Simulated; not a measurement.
Method: DFT PBE, scalar-relativistic, plane waves, PAW. All cells share a 420 eV cutoff and Γ-centred k meshes spaced at most about 0.3 Å⁻¹ (about 0.25 or finer for metals, 2π included). No spin polarisation.

Temperature and zero-point effects are left out.

Two forms of Lu2AlN3 were relaxed alike.

A. Space group Cmmm (No. 65), orthorhombic, a = 6.043 Å, b = 8.718 Å, c = 3.439 Å. Lu has 4 N at 2.33 Å, 2 N at 2.65 Å, 2 Lu at 3.02 Å and 4 Al at 3.16 Å; Al has 2 N at 1.76 Å and 8 Lu at 3.16 Å; around N on a site of symmetry m2m lie 1 Al at 1.76 Å and 4 Lu at 2.33 Å; N on a site of symmetry mmm is surrounded by 4 Lu at 2.65 Å.

B. Space group R-3m (No. 166), trigonal, a = 5.712 Å, c = 8.420 Å. Around Lu lie 3 N at 2.12 Å, 1 Al at 2.73 Å, 1 Lu at 2.96 Å, 6 N at 3.22 Å, 3 Al at 3.30 Å and 3 Lu at 3.30 Å; Al is surrounded by 6 N at 2.17 Å, 2 Lu at 2.73 Å and 6 Lu at 3.30 Å; N has 2 Lu at 2.12 Å and 2 Al at 2.17 Å.

Question: Which is lower in energy, and by how much?

Answer: B is lower, by 121 meV/atom. A has space group Cmmm (No. 65), 15.1 Å³/atom and no gap on its mesh; B has space group R-3m (No. 166), 13.2 Å³/atom and no gap. Counting N atoms around Al and Lu (those within 1.25 times the shortest such distance or 1.15 times the sum of covalent radii; a plus sign parts nearer from farther groups), A has Lu 4+2, Al 2 and B has Lu 3, Al 6. The denser one is the lower, and pressure would at first widen the difference. Both come from invented guesses.

Cells relaxed within their symmetry can be saddle points.
